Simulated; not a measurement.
Computed properties of MgSe (4H polytype)

All numbers come from an electronic-structure code. Note: simulated data, non-magnetic, for a generated structure that need not be the stable one.

The cell is MgSe, 4H polytype; cell and atoms were relaxed with r2SCAN. It is hexagonal, P6_3mc (No. 186); conventional cell a = 4.214 Å, c = 13.683 Å, 26.30 Å³ an atom. Mg has 4 Se at 2.57–2.58 Å; Mg has 4 Se at 2.58 Å; Se has 4 Mg at 2.58 Å; Se has 4 Mg at 2.57–2.58 Å.

```cif
data_structure
_symmetry_space_group_name_H-M 'P6_3mc'
_symmetry_Int_Tables_number 186
_cell_length_a 4.2136
_cell_length_b 4.2136
_cell_length_c 13.6829
_cell_angle_alpha 90.000
_cell_angle_beta 90.000
_cell_angle_gamma 120.000
_cell_volume 210.39
loop_
_atom_site_label
_atom_site_type_symbol
_atom_site_symmetry_multiplicity
_atom_site_Wyckoff_symbol
_atom_site_fract_x
_atom_site_fract_y
_atom_site_fract_z
_atom_site_occupancy
Mg1 Mg 2 a 0.00000 0.00000 0.99919 1
Mg2 Mg 2 b 0.33333 0.66667 0.24992 1
Se1 Se 2 a 0.00000 0.00000 0.18776 1
Se2 Se 2 b 0.33333 0.66667 0.43813 1
```

Relaxed lattice by functional, symmetry kept:
```json
{"functional": "PBE", "k mesh": "6×6×2", "a (Å)": "4.248", "c (Å)": "13.788", "volume (Å³/atom)": "26.93"}
{"functional": "r2SCAN", "k mesh": "6×6×2", "a (Å)": "4.214", "c (Å)": "13.683", "volume (Å³/atom)": "26.30"}
```

Band edges at fixed r2SCAN geometry:

| level | k mesh | gap (eV) | kind | edges | least direct gap (eV) |
| --- | --- | --- | --- | --- | --- |
| PBE | 12×12×2 | 2.65 | direct | Γ | 2.65 |
| PBE+SOC | 12×12×2 | 2.54 | direct | Γ | 2.54 |
| r2SCAN | 12×12×2 | 3.34 | direct | Γ | 3.34 |
| HSE06 | 6×6×2 | 3.63 | direct | Γ | 3.63 |
| PBE0 | 6×6×2 | 4.27 | direct | Γ | 4.27 |

PBE: smearing of 0.02 eV; the others have fixed occupations.
Wave cutoffs: 420 eV, 500 eV (r2SCAN).

HSE06 gives a direct gap of 3.63 eV at Γ. Spin-orbit coupling changes the PBE gap by -0.12 eV, to 2.54 eV.

r2SCAN covers 71 % of the step from PBE to HSE06. Spin-orbit coupling moves the least or the direct gap by up to 0.12 eV, so it has to be included where a tenth of an eV counts. Among these functionals the gap stays direct.

r2SCAN (ground state on 6×6×2): ε∞: 4.22 along x and y, 4.27 along z. Born charges, averaged over directions: Mg +1.89 to +1.91, Se -1.90 e. The program notes that the ground state's band table doesn't vouch for all the bands that the response reads.

Only the levels marked +SOC include spin-orbit coupling.

The meshes of the hybrids are coarse, so their gaps aren't converged to the digits shown.

Cost: 8 timed runs behind this (inputs of 8 atoms) took 18 to 98 s of wall time each (median 32 s), on 2 threads of AMD EPYC 7R13 (Zen 3), plus one NVIDIA H100 GPU for 4 of the runs. For example: PBE relaxation, 18 s on 2 threads; PBE band structure, 28 s on 2 threads; r2SCAN single point, 31 s on 2 threads; r2SCAN relaxation, 32 s on 2 threads; HSE06 single point, 88 s on one NVIDIA H100 GPU, with 2 threads; PBE0 single point, 98 s on one NVIDIA H100 GPU, with 2 threads. The times give a sense of scale, and aren't a controlled comparison. The hosts were shared, and the program was a development build.
